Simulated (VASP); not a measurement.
Wanted: the native input for a VASP 6.6.1 run.

```
Task                   : single point
Functional             : PBE
Dispersion             : D3(BJ)
Potentials or basis    : VASP PAW PBE potentials, release 64 (Ga_d, Sb, H)
Cutoff                 : 520 eV
k mesh                 : 9 × 9 × 1
Occupations            : gaussian, width 0.02 eV
Spin                   : no spin polarisation
Dipole correction      : yes
Further INCAR settings : ALGO = Fast; EDIFF = 1e-06; NBANDS = 18
```

The structure of GaSbH2 lies in POSCAR:

```
GaSbH2
1.0
    4.3702629184      0.0000000000      0.0000000000
   -2.1851314592      3.7847587085      0.0000000000
    0.0000000000      0.0000000000     32.0000000000
Ga Sb H
1 1 2
Direct
    0.3333333333      0.6666666667      0.5127250611
    0.6666666667      0.3333333333      0.4868942448
    0.3333333333      0.6666666667      0.5616060360
    0.6666666667      0.3333333333      0.4334621580
```

The cell was built by a generator and needn't be a form met in nature.

The input as run:

INCAR

```
PREC = Accurate ; ENCUT = 520
EDIFF = 1E-6 ; ISMEAR = 0
SIGMA = 0.02 ; LREAL = F
LASPH = T ; NELM = 100
ALGO = Fast ; ISIF = 2
LWAVE = F ; LCHARG = F
LDIPOL = T ; IDIPOL = 3
DIPOL = 0.5 0.5 0.499 ; GGA = PE
IVDW = 12 ; NBANDS = 18
```

KPOINTS

```
regular mesh
0
Gamma
  9 9 1
```

Potentials or basis: VASP PAW PBE potentials, release 64 (Ga_d, Sb, H).

Command:

```console
$ cat potpaw_PBE.64/Ga_d/POTCAR potpaw_PBE.64/Sb/POTCAR potpaw_PBE.64/H/POTCAR > POTCAR
$ mpirun -np 1 vasp_std > vasp.out
```

Results of the run:

```json
{"Largest force": "0.099 eV/Å", "Band gap on the k mesh": "1.26 eV, direct", "Dispersion energy per atom": "-0.092 eV"}
```

Caveat: spin-orbit coupling is left out, which moves the levels of the heavy elements.

Wall time 8.3 min on 1 thread of AMD EPYC 7R43 64-Core Processor (Zen 3) (shared host), peak memory 0.69 GiB.
